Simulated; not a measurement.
Computed with DFT PBE, scalar-relativistic, plane waves, PAW. All cells share a 420 eV cutoff and Γ-centred k meshes spaced at most about 0.3 Å⁻¹ (2π included). No spin polarisation in the final relaxations.

Temperature and zero-point effects are left out.

Compare these two cells of YAl₅N₆, each relaxed at this level.

A.

```yaml
crystal:
  lattice:
    - [2.98968, 0.00000, 0.00000]
    - [-1.49484, 2.58914, 0.00000]
    - [0.00000, 0.00000, 14.66496]
  atoms:
    - { symbol: Y, position: [0.00000, 0.00000, 0.00000] }
    - { symbol: Al, position: [0.66667, 0.33333, 0.65941] }
    - { symbol: Al, position: [0.33333, 0.66667, 0.81916] }
    - { symbol: Al, position: [0.66667, 0.33333, 0.18084] }
    - { symbol: Al, position: [0.33333, 0.66667, 0.34059] }
    - { symbol: Al, position: [0.00000, 0.00000, 0.50000] }
    - { symbol: N, position: [0.00000, 0.00000, 0.73893] }
    - { symbol: N, position: [0.66667, 0.33333, 0.89570] }
    - { symbol: N, position: [0.33333, 0.66667, 0.10430] }
    - { symbol: N, position: [0.00000, 0.00000, 0.26107] }
    - { symbol: N, position: [0.66667, 0.33333, 0.42033] }
    - { symbol: N, position: [0.33333, 0.66667, 0.57967] }
```

B.

```yaml
crystal:
  lattice:
    - [5.63517, 0.00000, 0.00000]
    - [-2.81758, 4.88020, 0.00000]
    - [0.00000, 0.00000, 5.09888]
  atoms:
    - { symbol: Y, position: [0.00000, 0.00000, 0.97514] }
    - { symbol: Al, position: [0.66667, 0.33333, 0.99656] }
    - { symbol: Al, position: [0.33333, 0.66667, 0.99656] }
    - { symbol: Al, position: [0.00000, 0.34967, 0.50198] }
    - { symbol: Al, position: [0.65033, 0.65033, 0.50198] }
    - { symbol: Al, position: [0.34967, 0.00000, 0.50198] }
    - { symbol: N, position: [0.66667, 0.33333, 0.37379] }
    - { symbol: N, position: [0.33333, 0.66667, 0.37379] }
    - { symbol: N, position: [0.00000, 0.00000, 0.44246] }
    - { symbol: N, position: [0.00000, 0.38523, 0.87192] }
    - { symbol: N, position: [0.61477, 0.61477, 0.87192] }
    - { symbol: N, position: [0.38523, 0.00000, 0.87192] }
```

Task: Which would you expect to be lower, and how large is the difference?

Result: B is lower, by 232 meV/atom. A has Y and Al ordered on rock salt sites, space group P-3m1 (No. 164), 9.5 Å³/atom and a gap of 0.34 eV on its mesh; B has Y and Al ordered on wurtzite sites, space group P31m (No. 157), 11.7 Å³/atom and a gap of 3.31 eV. Counting N atoms around Al and Y (those within 1.25 times the shortest such distance or 1.15 times the sum of covalent radii; a plus sign parts nearer from farther groups), A has Y 6, Al 6 and B has Y 4+1, Al 4. The lower one is the more open, so pressure narrows the difference. Both come from invented guesses.

Kohn–Sham gaps at this level usually fall short of measured ones. Cells relaxed within their symmetry can be saddle points.

Of two of the runs behind this (PBE cell relaxation; inputs of 12 atoms), the shorter took 77 s of wall time and the longer 93 s, on one thread of Arm Neoverse V1. Launch command: `dft run input.yaml --threads 1 --pin off --max-ram 2560MiB --backend cpu --events-out ev --progress --plain --runs-dir out`. The hosts were shared, so the times are rough. The program was a development build.
